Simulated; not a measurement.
Relaxed sheet of GdSBr:

```yaml
crystal:
  lattice:
    - [4.09890, 0.00000, 0.00000]
    - [-2.04945, 3.54975, 0.00000]
    - [0.00000, 0.00000, 32.00000]
  periodic: [true, true, false]
  atoms:
    - { symbol: Gd, position: [0.00000, 0.00000, 0.50680] }
    - { symbol: S, position: [0.33333, 0.66667, 0.54451] }
    - { symbol: Br, position: [0.66667, 0.33333, 0.44869] }
```

Computed with DFT PBE+U+D3(BJ), scalar-relativistic, plane waves, PAW. Plane waves to 420 eV, a k mesh through Γ of 6×6×1 on the computed 3-atom cell and Gaussian smearing (0.02 eV); U_eff Gd 6.00 eV on the f shells (Löwdin-orthogonalised atomic orbitals); collinear spin with starting moments 7.7 0.0 0.0 μB. No periodic images along c.

Atoms relax at each strain; gaps are the least on the k mesh and, where one was run, the band path; stress is positive in compression. Unstrained, the thickness is 3.067 Å; its gap was read on the k mesh alone and doesn't compare with the rows, so it is left out.

Q: How does it respond to strain along x (y held)?

A: 
```json
{"strain (%)": "-2", "ΔE (meV/cell)": "7.3", "σxx (N/m)": "0.82", "σyy (N/m)": "0.21", "gap": "3.42 eV", "thickness (Å)": "3.110"}
{"strain (%)": "+2", "ΔE (meV/cell)": "7.0", "σxx (N/m)": "-0.75", "σyy (N/m)": "-0.21", "gap": "3.45 eV", "thickness (Å)": "3.022"}
{"strain (%)": "+5", "ΔE (meV/cell)": "41.8", "σxx (N/m)": "-1.78", "σyy (N/m)": "-0.50", "gap": "3.39 eV", "thickness (Å)": "2.956"}
```

The state reached may not be the lowest one. Spin-orbit coupling is left out, which matters for the bands of heavy elements. The sheet is a generated trial structure of the 1T type, which may not exist.

The stresses at ±2 % give C11 = 39 N/m along the strain and C12 = 10 N/m across it. The energy's curvature, (ΔE₊ + ΔE₋)/(ε²·A) with A = 14.55 Å², gives 39 N/m for C11.

Wall time of the runs with 3 atoms in the input, where recorded: PBE+U+D3(BJ) cell relaxation, 8.6 s; PBE+U+D3(BJ) relaxation (3 runs), 33 to 43 s each. They ran on 4 threads of Intel Xeon Platinum 8488C (Sapphire Rapids). Launch command: `dft run input.yaml --threads 4 --pin off --max-ram 10240MiB --backend cpu --events-out ev --progress --plain --runs-dir out`. The times give a sense of scale, and aren't a controlled comparison. The hosts were shared, and the program was a development build.
